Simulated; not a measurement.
¹⁷O NMR of the central transition in Na2CO3

Cell: a COD entry whose atoms were relaxed with PBE, the cell held.

Space group C2/m (No. 12); a = 8.9200, b = 5.2450, c = 6.0500 Å, β = 101.35°.

| site | Wyckoff | site symmetry | x | y | z |
| --- | --- | --- | --- | --- | --- |
| Na1 | 2a | 2/m | 0.0000 | 0.0000 | 0.0000 |
| Na2 | 2c | 2/m | 0.0000 | 0.0000 | 0.5000 |
| Na3 | 4i | m | 0.6705 | 0.0000 | 0.7456 |
| C | 4i | m | 0.6651 | 0.0000 | 0.2495 |
| O7 | 8j | 1 | 0.6019 | 0.7867 | 0.2884 |
| O11 | 4i | m | 0.7909 | 0.0000 | 0.1731 |

One atom of each set is listed; the run and its k-mesh use a cell of 12 atoms with edges of 5.17, 5.17, 6.05 Å.

All values are calculated (DFT, r2SCAN, plane waves and PAW, scalar-relativistic, 500 eV cutoff, Γ-centred 5×5×4 k-points, Fermi–Dirac smearing 0.02 eV), not measured.

¹⁷O has I = 5/2 and Q = -25.58 mb (Pyykkö 2018); at 7.05 T its Larmor frequency is ν₀ = 40.7 MHz. Only the quadrupole interaction is simulated: positions count from each site's isotropic chemical shift, and J coupling is left out, as are shift anisotropy and dipolar coupling, which fast spinning averages.

(1) Give C_Q, η, the quadrupolar product P_Q = |C_Q|(1 + η²/3)^½, the second-order isotropic shift and the breadth of the pattern (fast magic-angle spinning) for each O site.

Answers

(1) 

```
site                                                   first shell  C_Q (MHz)     η  P_Q (MHz)  δ_QIS (ppm)  breadth (kHz)
  O7  1 C at 1.29 Å, 2 Na at 2.28–2.35 Å; also 3 Na at 2.57–2.93 Å       7.50  0.99       8.65         -271           24.2
 O11                       1 C at 1.30 Å; also 5 Na at 2.31–2.68 Å       7.74  0.96       8.85         -284           25.5
```

δ_QIS = −(ν_Q²/30ν₀²)[I(I+1) − 3/4](1 + η²/3) × 10⁶ ppm with ν_Q = 3|C_Q|/[2I(2I−1)]; it falls as 1/B₀² in ppm, and the breadth as 1/B₀ in kHz.

The broadest static pattern spans 87 kHz. The table holds for spinning faster than that; slower spinning leaves sidebands.

The largest force is 0.5 eV/Å, so the atoms aren't at the calculated equilibrium and relaxing them would move these values.

Hardware: 1 thread of Intel Xeon 6975P-C (Granite Rapids) (x86_64; 44 cores open to the job, memory cap 2.5 GiB, no GPU), a shared host with a load of 0.7 a core. Wall time 21 s, CPU time 21 s, peak memory 0.85 GiB.
